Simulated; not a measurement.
**Forms of Sb3Se2: one energy to predict**

Level of theory: DFT PBE, scalar-relativistic, plane waves, PAW. Settings: cutoff 420 eV, Γ-centred meshes spaced at most about 0.3 Å⁻¹, and about 0.25 Å⁻¹ or finer for metals (2π included), Gaussian smearing. No spin polarisation.

These are static total energies at zero pressure. Rows are sorted by volume; energies count from the lowest form computed. Coordination counts Se atoms around Sb (those within 1.25 times the shortest such distance or 1.15 times the sum of covalent radii, 1.27 where that leaves under three; a plus sign parts nearer from farther groups; the shortest distance is added where it exceeds 1.18 times the sum of covalent radii; a slash parts the counts of unlike sites).

```
row                         form    source  atoms         coordination  V (Å³/atom)  gap on mesh (eV)  ΔE (meV/atom)
  1                         R-3m  invented     10    Sb 3/3 from 3.1 Å         27.3                 0            133
  2                         R-3m  invented      5    Sb 3/6 from 4.2 Å         27.6                 0            100
  3  anti-tetradymite type, R-3m  invented      5    Sb 3 from 3.3 Å/6         28.6                 0              0
  4                        P-3m1  invented      5  Sb 3+1 from 3.5 Å/6         29.0                 0             25
  5                         P4mm  invented      5               Sb 2/4         35.5                 0              ?
```

The cell of row 5:

```xyz
5
Lattice="5.4793 0.0000 0.0000 0.0000 5.4793 0.0000 0.0000 0.0000 5.9149" Properties=species:S:1:pos:R:3 pbc="T T T"
Sb    2.7397    2.7397    5.1527
Sb    2.7397    0.0000    0.8027
Sb    0.0000    2.7397    0.8027
Se    0.0000    0.0000    1.5278
Se    2.7397    2.7397    2.2197
```

Q: How far above the lowest form does the open row lie?

A: 174 meV/atom, which puts it above row 1, the highest in the table. Counting Se atoms around Sb, row 5 has Sb 2/4 and the lowest form (row 3) has Sb 3 from 3.3 Å/6. The lowest form (row 3) holds Sb–Sb nets (shortest 2.90 Å); in row 5 the shortest Sb–Sb distance is 3.16 Å, near bonding range too.

An observed structure of this formula, if there is one, may be missing.

These runs have no spin–orbit coupling, which can matter for Sb. In R-3m at 28.6 Å³/atom, P-3m1, R-3m at 27.6 Å³/atom, P4mm an odd number of electrons in the primitive cell allows no gap without spin; a larger cell or a magnetic state could open one. Cells relaxed within their symmetry can be saddle points. Some structure types and database cells were kept out of the candidates from the start, so a known form may be missing.

The open P4mm form lies 174 meV/atom above the anti-tetradymite type, but density alone does not set the order: the two most compact forms also lie well above the minimum. The two lowest forms instead share a division of labour, with one kind of Sb surrounded by six Se and another whose Se neighbours are too distant for normal bonds. With too little Se to oxidise all the Sb to the trivalent state, the remaining Sb valence p electrons can go into Sb–Sb bonds. The nets in the lowest form do this well, at a distance typical of elemental antimony, and probably donate some charge to the Se-rich layers. In P4mm the Sb–Sb contacts are distinctly longer and weaker, while one Sb sits between two Se in a straight line, a poor fit for its usual pyramidal or octahedral p bonding. Together these features plausibly explain the high energy. The ranking does not show whether even the best form would resist separation into Sb and Sb2Se3.
